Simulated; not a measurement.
# Ba₂LaNbO₆, a known structure type with other elements, at an estimated volume

```xyz
10
Lattice="0.0000 6.0895 0.0000 6.0895 0.0000 0.0000 3.0447 3.0447 -4.3154" Properties=species:S:1:pos:R:3 pbc="T T T"
Nb    3.0447    3.0447    0.0000
O     1.4737    1.7781    0.0000
O     4.3113    1.4737    0.0000
O     4.6158    4.3113    0.0000
O     1.7781    4.6158    0.0000
Ba    3.0447    6.0895   -2.1577
Ba    6.0895    3.0447   -2.1577
O     3.0447    3.0447   -1.9765
O     6.0895    6.0895   -2.3390
La    0.0000    0.0000    0.0000
```

Method: r2SCAN, no spin polarisation; PAW, plane waves to 500 eV, 6×6×6 Γ-centred mesh, methfessel-paxton occupations (width 0.2303 eV), atoms fixed.

(1) Is the cell too large or too small?

(2) Metal or insulator? Give the gap.

(3) Describe some of the short contacts.

(4) Which orbitals make up the band edges?

Origin: a known structure type with other elements, at an estimated volume, so it need not be a known compound. Caveats: wide smearing; f levels without a U or exact exchange are poorly placed.

Answers

(1) The pressure is 2.6 GPa (compression positive), so with the atoms held at these fractions the cell would first expand; the forces are large, so a full relaxation may end otherwise.

(2) The gap is 3.52 eV, indirect (the least direct gap found is 3.57 eV).

(3) Nb–O at 1.98 Å: least valence density 0.91 e/Å³ and ELF 0.27 there. O–La at 2.31 Å: least valence density 0.50 e/Å³ and ELF 0.20 there. Ba–O at 2.90 Å: least valence density 0.15 e/Å³ and ELF 0.08 there, a closed-shell (ionic or weak) contact. Both are smooth PAW fields, read partly inside the augmentation spheres.

(4) Within 0.7 eV of the edges, the states project mainly on O p (91 %) below the gap and on Nb d (60 %), La d (14 %) and O p (14 %) above it.

Cost: the run behind this (10 atoms in its input) took 67 s of wall time on one thread of AMD EPYC 7R43 (Zen 3). Launch command: `dft run input.yaml --threads 1 --pin off --max-ram 2560MiB --backend cpu --events-out ev --progress --plain --runs-dir out`. The host was shared, and the program was a development build.
